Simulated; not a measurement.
All numbers below come from an electronic-structure code, DFT PBE, scalar-relativistic, plane waves, PAW. Settings: cutoff 420 eV, Γ-centred meshes spaced at most about 0.3 Å⁻¹, and about 0.25 Å⁻¹ or finer for metals (2π included), Gaussian smearing. No spin polarisation.

Energies over the elements count from the elements' standard structures at the same level, with no fitted energy shifts. The references include crystalline Br.

Temperature and zero-point effects are left out. Only the structures computed here compete, so a lower one can exist. Weakly bound directions are ill-defined at this level, which has no dispersion term. The reference form of Br is held partly by dispersion forces, which this level lacks.

A search for Si2Br gave 9 distinct relaxed structures. Coordination counts Br atoms around Si (those within 1.25 times the shortest such distance or 1.15 times the sum of covalent radii; the shortest distance is added where it is long for a bond). Cells relaxed within their symmetry can be saddle points.

**Question.** What is the best candidate for Si2Br?

**Answer.** The one with space group P2_1/m (No. 11), reached from: a relaxed cell, shaken at random and relaxed again. It has a = 6.701 Å, b = 3.911 Å, c = 8.052 Å, β = 110.8°, 32.9 Å³/atom, no gap on the mesh. Si on its first site is surrounded by 3 Si at 2.26–2.35 Å; Si on its second site has 1 Br at 2.26 Å and 3 Si at 2.35–2.37 Å; Br is surrounded by 1 Si at 2.26 Å. Its energy over the elements is −0.05 eV/atom. Whether it is stable depends on the other phases of the system, which aren't compared here. An observed structure of this formula, if there is one, may be missing.

```
Si Br
1.0
     6.70111    0.00000    0.00000
     0.00000    3.91083    0.00000
    -2.86239    0.00000    7.52571
Si Br
4 2
Direct
  0.41040 0.75000 0.98476
  0.89956 0.25000 0.94290
  0.58960 0.25000 0.01524
  0.10044 0.75000 0.05710
  0.82483 0.25000 0.64677
  0.17517 0.75000 0.35323
```

**Question.** How much higher is the P4_2/mmc structure with 21.8 Å³/atom and coordination Si 2 from 2.7 Å (reached from: AuI2 type (P4_2/mmc))?

**Answer.** 0.82 eV/atom. It has no gap on its mesh. It holds Si–Si pairs (shortest 2.42 Å).

**Question.** How much higher is the P4_2/mmc structure with 33.0 Å³/atom and coordination Si 2 (reached from: 3-, 6-connected net, elements by coordination)?

**Answer.** 1.06 eV/atom. It has no gap on its mesh. It holds Si–Si pairs (shortest 2.39 Å).
